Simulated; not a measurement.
Relaxed free-standing sheet of SnCl2 (a trial structure of the 1T type):

```xyz
3
Lattice="4.2294 0.0000 0.0000 -2.1147 3.6627 0.0000 0.0000 0.0000 32.0000" Properties=species:S:1:pos:R:3 pbc="T T F"
Sn    0.0000    0.0000   16.0000
Cl    0.0000    2.4418   17.5185
Cl    2.1147    1.2209   14.4815
```

Method: DFT PBE+D3(BJ), scalar-relativistic, plane waves, PAW. Cutoff 420 eV; k points 9×9×1 on the computed 3-atom cell (Γ-centred); Gaussian smearing, width 0.02 eV; no spin polarisation. The sheet is isolated along c (Coulomb cut-off).

```yaml
Band_gap_on_the_sampled_k_points: 2.42 eV
Least_direct_gap: 3.14 eV
Ionisation_potential_from_the_Kohn-Sham_band_edge: 6.76 eV
Electron_affinity_from_the_Kohn-Sham_band_edge: 4.34 eV
Bader_charges_e: Sn1 1.29, Cl2 -0.65, Cl3 -0.65
```

Path Γ–M–K–Γ, 16 steps a segment; levels in eV from the Fermi level, bands counted among those of the PAW valence electrons:

```tsv
k (1/Å)	point	band 12	band 13	band 14	band 15	band 16	band 17
0.000	Γ	-3.17	-3.00	-1.93	1.21	2.93	2.93
0.054		-3.15	-3.00	-1.91	1.23	2.91	2.94
0.107		-3.13	-3.00	-1.86	1.31	2.86	2.96
0.161		-3.10	-3.00	-1.78	1.42	2.80	3.00
0.214		-3.08	-2.99	-1.69	1.56	2.74	3.06
0.268		-3.07	-2.99	-1.61	1.71	2.71	3.12
0.322		-3.06	-2.99	-1.55	1.84	2.72	3.19
0.375		-3.06	-2.99	-1.50	1.93	2.80	3.26
0.429		-3.06	-2.99	-1.47	1.99	2.93	3.33
0.482		-3.06	-2.99	-1.46	2.02	3.08	3.39
0.536		-3.07	-2.99	-1.47	2.05	3.25	3.45
0.590		-3.08	-2.99	-1.49	2.07	3.39	3.50
0.643		-3.08	-3.00	-1.52	2.09	3.51	3.54
0.697		-3.09	-3.00	-1.54	2.10	3.57	3.61
0.750		-3.09	-3.00	-1.56	2.11	3.59	3.67
0.804		-3.10	-3.01	-1.58	2.12	3.60	3.71
0.858	M	-3.10	-3.01	-1.58	2.12	3.60	3.72
0.889		-3.10	-3.01	-1.58	2.13	3.60	3.72
0.920		-3.10	-3.01	-1.56	2.15	3.59	3.72
0.951		-3.11	-3.00	-1.54	2.19	3.57	3.71
0.982		-3.12	-3.00	-1.51	2.25	3.55	3.71
1.012		-3.12	-3.00	-1.48	2.31	3.52	3.70
1.043		-3.13	-2.99	-1.44	2.39	3.49	3.68
1.074		-3.14	-2.99	-1.40	2.47	3.45	3.67
1.105		-3.14	-2.99	-1.36	2.56	3.42	3.65
1.136		-3.13	-3.00	-1.33	2.66	3.38	3.63
1.167		-3.13	-3.00	-1.30	2.75	3.35	3.62
1.198		-3.12	-3.00	-1.27	2.85	3.32	3.59
1.229		-3.11	-3.01	-1.25	2.94	3.29	3.57
1.260		-3.10	-3.02	-1.23	3.02	3.26	3.55
1.291		-3.09	-3.03	-1.22	3.09	3.23	3.53
1.322		-3.07	-3.04	-1.21	3.14	3.20	3.52
1.353	K	-3.06	-3.06	-1.21	3.18	3.18	3.51
1.415		-3.09	-3.03	-1.22	3.13	3.19	3.53
1.477		-3.13	-3.00	-1.23	3.07	3.13	3.57
1.539		-3.16	-2.98	-1.26	3.01	3.05	3.60
1.601		-3.19	-2.96	-1.28	2.95	2.95	3.61
1.662		-3.21	-2.95	-1.31	2.84	2.87	3.60
1.724		-3.23	-2.94	-1.33	2.71	2.80	3.57
1.786		-3.23	-2.94	-1.36	2.57	2.73	3.52
1.848		-3.22	-2.95	-1.39	2.41	2.67	3.46
1.910		-3.20	-2.96	-1.43	2.24	2.63	3.38
1.972		-3.18	-2.97	-1.48	2.06	2.62	3.29
2.034		-3.16	-2.98	-1.55	1.86	2.64	3.19
2.096		-3.14	-2.99	-1.64	1.67	2.69	3.11
2.158		-3.14	-2.99	-1.74	1.49	2.77	3.03
2.220		-3.14	-3.00	-1.83	1.34	2.84	2.98
2.281		-3.15	-3.00	-1.91	1.24	2.90	2.94
2.343	Γ	-3.17	-3.00	-1.93	1.21	2.93	2.93
```

Timing: the PBE+D3(BJ) single point behind this (3 atoms in its input) needed 51 s (wall time) on one thread (processor not recorded). Command: `dft run input.yaml --threads 1 --pin off --max-ram 3072MiB --backend cpu --events-out ev --progress --plain --runs-dir out`. The program was a development build.
